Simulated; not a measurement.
LuN: frozen-core PAW against all-electron methods

```
Lu N
1.0
     0.00000    2.38079    2.38079
     2.38079    0.00000    2.38079
     2.38079    2.38079    0.00000
Lu N
1 1
Direct
  0.00000 0.00000 0.00000
  0.50000 0.50000 0.50000
```

Atom numbers follow the list: Lu1, N2.

The conventional cell has a = 4.762 Å, b = 4.762 Å, c = 4.762 Å, α = 90.00°, β = 90.00°, γ = 90.00°. Lu (atom 1) has 6 N at 2.38 Å as nearest neighbours. N (atom 2) is surrounded by 6 Lu at 2.38 Å.

The structure comes from a relaxation in the same program, started in the rocksalt type, and has space group Fm-3m. Whether it is a known phase or the ground state wasn't checked.

No spin–orbit coupling, which matters for the heavy atoms here.

Methods: DFT, PBE, PAW with the program's default frozen-core files, scalar-relativistic; DFT, PBE, all-electron LAPW, scalar-relativistic.

For PAW: a Γ-centred 12×12×12 k mesh, Fermi–Dirac smearing of 0.05 eV, cutoff 420 eV, no spin polarisation. LAPW targets a basis error of 0.5 meV/atom. The runs share mesh, smearing and spin set-up. Plane-wave (PAW) pressures include the program's estimate of the Pulay term.

Stress and pressure are positive in compression.

Levels count from the Fermi level.

PAW results:

```
                      quantity     PAW
                pressure (GPa)    0.03
highest filled level at Γ (eV)  -3.227
  lowest empty level at Γ (eV)   0.046
highest filled level at X (eV)  -0.054
  lowest empty level at X (eV)   7.487
highest filled level at U (eV)  -1.596
  lowest empty level at U (eV)   2.483
```

(1) What does full-potential LAPW give for the same quantities?

Results:

(1) 
```csv
quantity,LAPW
pressure (GPa),0.06
highest filled level at Γ (eV),-3.233
lowest empty level at Γ (eV),0.047
highest filled level at X (eV),-0.056
lowest empty level at X (eV),7.485
highest filled level at U (eV),-1.595
lowest empty level at U (eV),2.483
```

Run times: of two timed runs behind this (inputs of 2 atoms), the shorter needed 13 s of wall time and the longer 22 s, on one thread of Intel Xeon Platinum 8488C (Sapphire Rapids). Launch command: `dft run input.yaml --threads 1 --pin off --max-ram 2048MiB --backend cpu --events-out ev --progress --plain --runs-dir out`. The hosts were shared, so the times are rough. The program was a development build.
